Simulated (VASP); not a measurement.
# Mo₁₈HTe₃₆: free-energy profile by slow growth

Mo₁₈HTe₃₆, defect, 55 atoms in the cell. PBE, slow growth on a machine-learned force field; PAW potentials Te, Mo, H (PBE set).

Temperature (K): 300; Time per pull (ps): 100; Force field (from an earlier run): trained on the fly.

## Input

INCAR.step1:
```
ANDERSEN_PROB= 0.02         
ENCUT    = 280            # plane-wave cutoff, eV
IBRION   = 0              # ionic algorithm
INCREM   = 0.0          
ISIF     = 2              # what is computed and relaxed
ISMEAR   = 0              # smearing method
ISYM     = 0            
LBLUEOUT = T            
LCHARG   = F              # write CHGCAR
LWAVE    = F              # write WAVECAR
MDALGO   = 1            
ML_LMLFF = T            
ML_MODE  = run          
ML_OUTBLOCK= 100          
NSW      = 1000           # ionic steps
NWRITE   = 0            
POTIM    = 1.0            # step
PREC     = Normal         # precision mode
RANDOM_SEED= 33957 0 0    
SIGMA    = 0.05           # smearing width, eV
TEBEG    = 300           
```

INCAR.step2, as INCAR.step1 but for:
```
- INCREM = 0.0
- ML_OUTBLOCK = 100
- NSW = 1000
- RANDOM_SEED = 33957 0 0
+ INCREM = 2.5450392e-05
+ ML_OUTBLOCK = 10
+ NSW = 100000
+ RANDOM_SEED = 932239 0 0
```

INCAR.step3 to INCAR.step4 change the same tags again: INCREM = 0.0, -2.5450392e-05; ML_OUTBLOCK = 100, 10; NSW = 1000, 100000; RANDOM_SEED = 278012 0 0, 785575 0 0.

KPOINTS:
```
k-points
0
Gamma
  1 1 1
```

ICONST:
```
X 2 0
Z 2 0
X 5 0
Z 5 0
X 31 0
Z 31 0
X 32 0
Z 32 0
X 35 0
Z 35 0
X 41 0
Z 41 0
X 55 0
Z 55 0
S -1.45904209 -0.66989999 -1.45904209 -0.66989999 -1.45904209 -0.66989999 -1.45904209 -0.66989999 -1.45904209 -0.66989999 -1.45904209 -0.66989999 8.75425254 4.01939994 0
```

POSCAR.step1:
```
Te36Mo18H
   1.00000000000000
    10.5546000000000006    0.0000000000000000    0.0000000000000000
    -5.2773000000000003    9.1405517268000001    0.0000000000000000
     0.0000000000000000    0.0000000000000000   13.9735999999999994
  Te              Mo              H
    36    18     1
Selective dynamics
Direct
  0.2772861706    0.2148287871    0.3499851731  T T T
  0.2567358754    0.5430723889    0.3648371791  T T T
  0.2818362493    0.8987037425    0.3520447609  T T T
  0.6054592020    0.2162694897    0.3463101383  T T T
  0.6122629393    0.5370575862    0.3491116470  T T T
  0.6157617857    0.8775122032    0.3556030029  T T T
  0.9355910360    0.2207864349    0.3527314293  T T T
  0.9310656739    0.5381573498    0.3569927957  T T T
  0.9506951699    0.8922574891    0.3488363640  T T T
  0.1598439727    0.3310108072    0.8619974908  T T T
  0.1446975311    0.6489914618    0.8700533982  T T T
  0.1598236162   -0.0079567510    0.8550698299  T T T
  0.4820773998    0.3214226479    0.8583432833  T T T
  0.4960537703    0.6626593804    0.8597685147  T T T
  0.5052305254    0.9881320732    0.8713353918  T T T
  0.8185426911    0.3159518488    0.8643370526  T T T
  0.8216684741    0.6511551964    0.8701564567  T T T
  0.8333333300    0.0000000000    0.8571713000  F F F
  0.2686507988    0.2252719057    0.0975447127  T T T
  0.2803246081    0.5498029859    0.1066946155  T T T
  0.2768601492    0.8775552612    0.1019473870  T T T
  0.6092637746    0.2147209699    0.0945961616  T T T
  0.6100478770    0.5638736741    0.0954072041  T T T
  0.6111949815    0.8868434432    0.0973643233  T T T
  0.9407760377    0.2140446636    0.0948393521  T T T
  0.9422947422    0.5525839802    0.0988330293  T T T
  0.9416197561    0.8914266224    0.0951566665  T T T
  0.1649953255    0.3379076572    0.5987247181  T T T
  0.1379126861    0.6714685739    0.5982989076  T T T
  0.1466849594    0.9773775418    0.6076871800  T T T
  0.4742798261    0.2933567073    0.6042822683  T T T
  0.4978896742    0.6613955024    0.6097892253  T T T
  0.4928357428    0.9759168385    0.5917343138  T T T
  0.8075558987    0.3366378035    0.6096944195  T T T
  0.8128491998    0.6552834738    0.5942849081  T T T
  0.8429213854    0.0030349149    0.5973799078  T T T
  0.2657940890    0.2220467172    0.7295139101  T T T
  0.2645205067    0.5559521073    0.7308679175  T T T
  0.2639464308    0.8702595037    0.7338304714  T T T
  0.5929950493    0.2060243266    0.7379719311  T T T
  0.6119353573    0.5438616778    0.7363352961  T T T
  0.6167170657    0.8869539710    0.7286740299  T T T
  0.9353332756    0.2232622794    0.7330923248  T T T
  0.9280100980    0.5510358989    0.7413888163  T T T
  0.9227681362    0.8690478964    0.7297167635  T T T
  0.1582101526    0.3226279969    0.2273988458  T T T
  0.1495794499    0.6634341239    0.2322874609  T T T
  0.1843538248    1.0086158925    0.2264730217  T T T
  0.4961767852    0.3403902948    0.2148218768  T T T
  0.4985838057    0.6654583613    0.2322030501  T T T
  0.4985877507    0.9857654103    0.2283844159  T T T
  0.8312174050    0.3261555223    0.2259347944  T T T
  0.8373223829    0.6664309123    0.2277490015  T T T
  0.8268732779    1.0002026102    0.2231432578  T T T
  0.3399521676    0.7899060626    0.5108427320  T T T
```

Commands (each step's output is kept before the next begins):
```
cat potpaw_PBE.64/Te/POTCAR potpaw_PBE.64/Mo/POTCAR potpaw_PBE.64/H/POTCAR > POTCAR
cp ../ML_FF ML_FF
# POSCAR: frame 0 of ../XDATCAR.path
cp INCAR.step1 INCAR
cp POSCAR.step1 POSCAR
mpirun -np 8 vasp_gam > vasp.out
cp CONTCAR POSCAR
cp INCAR.step2 INCAR
mpirun -np 8 vasp_gam > vasp.out
cp CONTCAR POSCAR
cp INCAR.step3 INCAR
mpirun -np 8 vasp_gam > vasp.out
cp CONTCAR POSCAR
cp INCAR.step4 INCAR
mpirun -np 8 vasp_gam > vasp.out
```

## Result

- Free-energy barrier (eV): 0.178
- Highest less lowest point of the profile (eV): 0.178
- Lowest point at: -1.44
- Barrier from the other side (eV): 0.161
- Free energy of the end less the start (eV): 0.017
- Sampled time (ps): 202.0
- Mean temperature (K): 296
- Work of a closed cycle (eV): -0.003

Free energy along the coordinate:

| Coordinate (Å) | Free energy (eV) |
|---|---|
| -1.919 | 0.003 |
| -1.728 | 0.005 |
| -1.537 | 0.004 |
| -1.346 | 0.002 |
| -1.155 | 0.016 |
| -0.964 | 0.039 |
| -0.773 | 0.079 |
| -0.583 | 0.121 |
| -0.392 | 0.161 |
| -0.201 | 0.176 |
| -0.010 | 0.144 |
| 0.181 | 0.099 |
| 0.372 | 0.059 |
| 0.563 | 0.028 |

Reaction coordinate: interstitial H hopping to the next void.

A cycle forth and back costs -0.003 eV of work.

ICONST:
```
X 2 0
Z 2 0
X 5 0
Z 5 0
X 31 0
Z 31 0
X 32 0
Z 32 0
X 35 0
Z 35 0
X 41 0
Z 41 0
X 55 0
Z 55 0
S -1.45904209 -0.66989999 -1.45904209 -0.66989999 -1.45904209 -0.66989999 -1.45904209 -0.66989999 -1.45904209 -0.66989999 -1.45904209 -0.66989999 8.75425254 4.01939994 0
```

REPORT:
```
MDALGO =   1
         ANDERSEN_PROB =  0.02000000
               SCALING =       0
                 CNEXP =     9.000   14.000
           EQUI_REGIME =      0
          SHAKEMAXITER =      1000
              SHAKETOL =   0.100000E-04
          SHAKETOLSOFT =   0.100000E-04
              SHAKESCA =    2.00000000
           RANDOM_SEED =            785575                0                0

   original number of atomic DOF:        162
   number of independent constraints:      1
   number of active DOF:                 161

========================================
         MD step No.      10
========================================

  SHAKE converged in   10 steps

  >Const_coord
   cc> S    0.62597   0.62597  0.314010E-05

  >Blue_moon
        lambda        |z|^(-1/2)    GkT           |z|^(-1/2)*(lambda+GkT)
   b_m> -0.166075E+00  0.999312E+00  0.000000E+00 -0.165961E+00

  >Energies
                    E_tot             E_pot             E_kin               EPS                ES
   e_b>   -0.32301650E+03   -0.32493774E+03    0.19215073E+01    0.00000000E+00    0.00000000E+00

  >Temperature
               T_sim     T_inst
   tmprt>    300.000    276.994

  >Thermostat, num. of collisions:                0

           RANDOM_SEED =            785575             3910                0

[... 9998 further written steps ...]

========================================
         MD step No.  100000
========================================

  SHAKE converged in    8 steps

  >Const_coord
   cc> S   -1.91881  -1.91881  0.490119E-05

  >Blue_moon
        lambda        |z|^(-1/2)    GkT           |z|^(-1/2)*(lambda+GkT)
   b_m> -0.644238E-01  0.999312E+00  0.000000E+00 -0.643794E-01

  >Energies
                    E_tot             E_pot             E_kin               EPS                ES
   e_b>   -0.32249676E+03   -0.32441416E+03    0.19174468E+01    0.00000000E+00    0.00000000E+00

  >Temperature
               T_sim     T_inst
   tmprt>    300.000    276.409

  >Thermostat, num. of collisions:                1

           RANDOM_SEED =            785575           100002               39
```

REPORT.step1:
```
MDALGO =   1
         ANDERSEN_PROB =  0.02000000
               SCALING =       0
                 CNEXP =     9.000   14.000
           EQUI_REGIME =      0
          SHAKEMAXITER =      1000
              SHAKETOL =   0.100000E-04
          SHAKETOLSOFT =   0.100000E-04
              SHAKESCA =    2.00000000
           RANDOM_SEED =             33957                0                0

   original number of atomic DOF:        162
   number of independent constraints:      1
   number of active DOF:                 161

  Atomic velocities initialized by STEP_tb

========================================
         MD step No.     100
========================================

  SHAKE converged in    6 steps

  >Const_coord
   cc> S   -1.91882  -1.91882 -0.497454E-05

  >Blue_moon
        lambda        |z|^(-1/2)    GkT           |z|^(-1/2)*(lambda+GkT)
   b_m>  0.159608E-01  0.999312E+00  0.000000E+00  0.159498E-01

  >Energies
                    E_tot             E_pot             E_kin               EPS                ES
   e_b>   -0.32202864E+03   -0.32452837E+03    0.24997348E+01    0.00000000E+00    0.00000000E+00

  >Temperature
               T_sim     T_inst
   tmprt>    300.000    360.348

  >Thermostat, num. of collisions:                0

           RANDOM_SEED =             33957            39375                0

[... 8 further written steps ...]

========================================
         MD step No.    1000
========================================

  SHAKE converged in   10 steps

  >Const_coord
   cc> S   -1.91882  -1.91881  0.296140E-05

  >Blue_moon
        lambda        |z|^(-1/2)    GkT           |z|^(-1/2)*(lambda+GkT)
   b_m> -0.156624E+00  0.999312E+00  0.000000E+00 -0.156516E+00

  >Energies
                    E_tot             E_pot             E_kin               EPS                ES
   e_b>   -0.32296195E+03   -0.32484223E+03    0.18805244E+01    0.00000000E+00    0.00000000E+00

  >Temperature
               T_sim     T_inst
   tmprt>    300.000    271.086

  >Thermostat, num. of collisions:                1

           RANDOM_SEED =             33957           391275                0
```

REPORT.step2:
```
MDALGO =   1
         ANDERSEN_PROB =  0.02000000
               SCALING =       0
                 CNEXP =     9.000   14.000
           EQUI_REGIME =      0
          SHAKEMAXITER =      1000
              SHAKETOL =   0.100000E-04
          SHAKETOLSOFT =   0.100000E-04
              SHAKESCA =    2.00000000
           RANDOM_SEED =            932239                0                0

   original number of atomic DOF:        162
   number of independent constraints:      1
   number of active DOF:                 161

========================================
         MD step No.      10
========================================

  SHAKE converged in   10 steps

  >Const_coord
   cc> S   -1.91856  -1.91856  0.344099E-05

  >Blue_moon
        lambda        |z|^(-1/2)    GkT           |z|^(-1/2)*(lambda+GkT)
   b_m> -0.181989E+00  0.999312E+00  0.000000E+00 -0.181864E+00

  >Energies
                    E_tot             E_pot             E_kin               EPS                ES
   e_b>   -0.32290865E+03   -0.32475804E+03    0.18497041E+01    0.00000000E+00    0.00000000E+00

  >Temperature
               T_sim     T_inst
   tmprt>    300.000    266.643

  >Thermostat, num. of collisions:                0

           RANDOM_SEED =            932239             3910                0

[... 9998 further written steps ...]

========================================
         MD step No.  100000
========================================

  SHAKE converged in    6 steps

  >Const_coord
   cc> S    0.62622   0.62623  0.430330E-05

  >Blue_moon
        lambda        |z|^(-1/2)    GkT           |z|^(-1/2)*(lambda+GkT)
   b_m> -0.138071E-01  0.999312E+00  0.000000E+00 -0.137976E-01

  >Energies
                    E_tot             E_pot             E_kin               EPS                ES
   e_b>   -0.32244582E+03   -0.32443551E+03    0.19896916E+01    0.00000000E+00    0.00000000E+00

  >Temperature
               T_sim     T_inst
   tmprt>    300.000    286.823

  >Thermostat, num. of collisions:                2

           RANDOM_SEED =            932239           100003               39
```

REPORT.step3:
```
MDALGO =   1
         ANDERSEN_PROB =  0.02000000
               SCALING =       0
                 CNEXP =     9.000   14.000
           EQUI_REGIME =      0
          SHAKEMAXITER =      1000
              SHAKETOL =   0.100000E-04
          SHAKETOLSOFT =   0.100000E-04
              SHAKESCA =    2.00000000
           RANDOM_SEED =            278012                0                0

   original number of atomic DOF:        162
   number of independent constraints:      1
   number of active DOF:                 161

========================================
         MD step No.     100
========================================

  SHAKE converged in   12 steps

  >Const_coord
   cc> S    0.62623   0.62623  0.270278E-05

  >Blue_moon
        lambda        |z|^(-1/2)    GkT           |z|^(-1/2)*(lambda+GkT)
   b_m> -0.572625E+00  0.999312E+00  0.000000E+00 -0.572230E+00

  >Energies
                    E_tot             E_pot             E_kin               EPS                ES
   e_b>   -0.32278259E+03   -0.32501671E+03    0.22372909E+01    0.00000000E+00    0.00000000E+00

  >Temperature
               T_sim     T_inst
   tmprt>    300.000    322.516

  >Thermostat, num. of collisions:                2

           RANDOM_SEED =            278012            39100                0

[... 8 further written steps ...]

========================================
         MD step No.    1000
========================================

  SHAKE converged in    8 steps

  >Const_coord
   cc> S    0.62623   0.62623 -0.330310E-05

  >Blue_moon
        lambda        |z|^(-1/2)    GkT           |z|^(-1/2)*(lambda+GkT)
   b_m>  0.434176E-01  0.999312E+00  0.000000E+00  0.433878E-01

  >Energies
                    E_tot             E_pot             E_kin               EPS                ES
   e_b>   -0.32290924E+03   -0.32480358E+03    0.18943664E+01    0.00000000E+00    0.00000000E+00

  >Temperature
               T_sim     T_inst
   tmprt>    300.000    273.082

  >Thermostat, num. of collisions:                0

           RANDOM_SEED =            278012           391000                0
```

Limits: a driven pull gives work, which equals the free energy only when it is slow; ML_FF is the force field of an earlier training run on this subject; XDATCAR.path is a slow pass along the coordinate on that force field; the nuclei move classically; forces come from a force field fitted to DFT on this subject alone; collisions of the Andersen thermostat disturb a constraint: in a test on PH3 they lowered the mean force by 1 % at ANDERSEN_PROB = 0.014 and by 10 % at 0.1, so a smaller value or another thermostat is safer; the profile still falls at its end, so the barrier from the other side is a lower bound; the supercell is small and its DFT mesh coarse.

VASP 6.6.1 took 1703 s on 8 cores (Intel Xeon 6975P-C (Granite Rapids)), a shared host.
